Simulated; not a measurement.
Calculated with an electronic-structure code: Rb2TiF6, settings compared

The input file (plane waves):

```yaml
crystal:
  lattice:
    - [0.0, 4.50043615, 4.50043615]
    - [4.50043615, 0.0, 4.50043615]
    - [4.50043615, 4.50043615, 0.0]
  atoms:
    - { symbol: F, position: [0.79, 0.21, 0.21] }
    - { symbol: F, position: [0.21, 0.79, 0.21] }
    - { symbol: F, position: [0.21, 0.79, 0.79] }
    - { symbol: F, position: [0.79, 0.21, 0.79] }
    - { symbol: F, position: [0.21, 0.21, 0.79] }
    - { symbol: F, position: [0.79, 0.79, 0.21] }
    - { symbol: Ti, position: [0.0, 0.0, 0.0] }
    - { symbol: Rb, position: [0.25, 0.25, 0.25] }
    - { symbol: Rb, position: [0.75, 0.75, 0.75] }
  symmetry: { tolerance: 0.0003 }
kpoints:
  mp_grid: { grid: [4, 4, 4], shift: [0, 0, 0] }
magnetization:
  spin_polarized: false
scf:
  occupations: { method: fermi_dirac }
hamiltonian:
  pseudopotentials: { kind: paw }
  xc: r2scan
basis:
  ecutwfc: 500
output:
  forces: true
  stress: true
  eigenvalues: true
```

The command:

```bash
dft run input.yaml --threads 1 --pin off --max-ram 2560MiB --backend cpu --events-out ev --progress --plain --runs-dir out
```

Origin of the cell: a known structure type with other elements, at an estimated volume, so it need not be a known compound.

The smearing width isn't typed, so it takes its default of 0.1 eV.

Output of this run (shortened):

```
Pseudopotentials: kind: paw
Pseudopotential: F, paw, valence charge 7, recommended cutoff 500 eV (meta_gga), F.paw
Pseudopotential: Ti, paw, valence charge 12, recommended cutoff 500 eV (meta_gga), Ti.paw
Pseudopotential: Rb, paw, valence charge 9, recommended cutoff 500 eV (meta_gga), Rb.paw
Functional definition: r2SCAN
  exchange = r2scan_x(k0 = k0, k1 = k1, a1 = a1)
  correlation = r2scan_c
Crystal: 9 atoms, lattice volume = 182.303 Å³
Basis set: ecut = 500 eV, 4645 PW (Γ), exchange–correlation on 192×192×192 points (64 copies of the dense FFT grid, shifted against one another)
Bands: 45, of which v1, the nominal top of the filled ones, is band 36 counted from 1 (35 counted from 0)
Symmetry: 48 space group operations
[… 11 lines left out …]
Initial density: superposition of atomic densities (neutral atoms: chi_scale 0, normalization atom), corrected by the library's trained network
Functional: x = r2scan, c = r2scan; τ floored in thin density (d = 2e-4 eV/Å³)
SCF iter   1: F=—  HF=-13932.934803 eV  Δρ=1.42e-2  dr2=4.40e-1  dr2_τ=2.47e-1
SCF iter   2: F=—  HF=-13933.024008 eV  Δρ=8.22e-3  dr2=7.82e-2  dr2_τ=1.94e-2  defer=28
SCF iter   3: F=—  HF=-13933.011235 eV  Δρ=2.23e-3  dr2=4.21e-3  dr2_τ=6.61e-4  defer=12
SCF iter   4: F=—  HF=-13933.011301 eV  Δρ=7.54e-4  dr2=8.27e-4  dr2_τ=7.30e-5  defer=12
SCF iter   5: F=—  HF=-13933.011204 eV  Δρ=1.20e-4  dr2=3.14e-5  dr2_τ=1.93e-6  defer=12
SCF iter   6: F=—  HF=-13933.011070 eV  Δρ=2.32e-5  dr2=1.70e-6  dr2_τ=7.30e-8  defer=12
SCF iter   7: F=—  HF=-13933.011073 eV  Δρ=7.66e-6  dr2=1.89e-7  dr2_τ=7.62e-9  defer=12
SCF iter   8: F=-13933.011073 eV  HF=-13933.011073 eV  Δρ=2.12e-6  dr2=1.12e-8  dr2_τ=7.74e-10
SCF 1 converged in 8 iterations: F = -13933.011073 eV  dr2 = 1.12e-8
SCF converged after 8 iterations
Free energy (F): -13933.011073 eV
Harris-Foulkes:  -13933.011073 eV  (|F-HF|=1.43e-9)
Internal energy: -13933.011073 eV  (E = F + TS)
E sigma→0 (E₀):  -13933.011073 eV
Fermi energy:    1.884527 eV
--- Per-component energies (eV) ---
  E_band       = -831.166177
  E_kinetic    = 1902.437698
  E_local      = -7595.479550  (includes V_loc(G=0)·N_el)
  E_nonlocal   = 779.295729
  E_hartree    = 2901.602269
  E_xc         = -819.647888
  E_vxc        = -1137.010113  (∫ρ·V_xc dr)
  E_paw        = -7538.943096  (= ΣΔE_a)
  E_vpaw       = -662.947242  (= ΣTr[D̂ρ^β])
  E_aug_tail   = 0.006211  (compensation charges beyond the density's cutoff)
  E_vtau       = 79.325131  (kinetic-family band-sum trace: ∫τ·v_τ [+ j·A + Jᵃ·Aᵃ] dr)
  E_ewald      = -3561.546785
  E_core_change = -0.735661  (= ΣΔE_core)
  E_smearing   = -0.000000  (= −TS)
  Σ components = -13933.011073   (vs F -13933.011073, Δ=0.00e0)
--- Forces (eV/Å), atoms counted from 1 ---
  atom   1  F     -0.337280    -0.000000    -0.000000
  atom   2  F      0.000000    -0.337280    -0.000000
[… 2 lines left out …]
  atom   5  F     -0.000000     0.000000    -0.337280
  atom   6  F      0.000000     0.000000     0.337280
  atom   7  Ti     0.000000    -0.000000     0.000000
  atom   8  Rb    -0.000000     0.000000     0.000000
  atom   9  Rb     0.000000     0.000000    -0.000000
  max |Σ_I F_I| component: 1.65e-16 eV/Å
--- Stress (GPa, compression-positive) ---
       -2.937905      -0.000000       0.000000
       -0.000000      -2.937905      -0.000000
       -0.000000       0.000000      -2.937905
  P = ⅓ Tr σ = -2.9379 GPa (-29.379 kbar)
```

The same input was run again with these changes:

1. `basis.xc_grid` default → 2; `accuracy` default → low; `scf.lower_state_search` default → light
2. `hamiltonian.hubbard` default → { sites: [{ species: Ti, l: d, u_eff: 1.0 }], double_counting: amf }
3. `accuracy` default → high
4. `scf.convergence.dr2_threshold` default → 1.0e-08; `hamiltonian.xc` r2scan → pbe

```tsv
run	end	SCF iterations	P (GPa)	max force component (eV/Å)	moment (μB)	ΔE(σ→0) (meV/atom)
base	converged	8	-2.94	0.337	–	0
1	converged	8	-2.94	0.337	–	0.00
2	converged	11	-2.93	0.335	–	–
3	converged	10	-2.94	0.337	–	0.00
4	converged	8	-0.71	0.005	–	–
```

Energies are compared only where functional, datasets, charge and starting cell are the same.

The base run took 8.7 s on 1 thread of Arm Neoverse V2, on a shared host, peak memory 0.91 GiB, from the program's own first density.
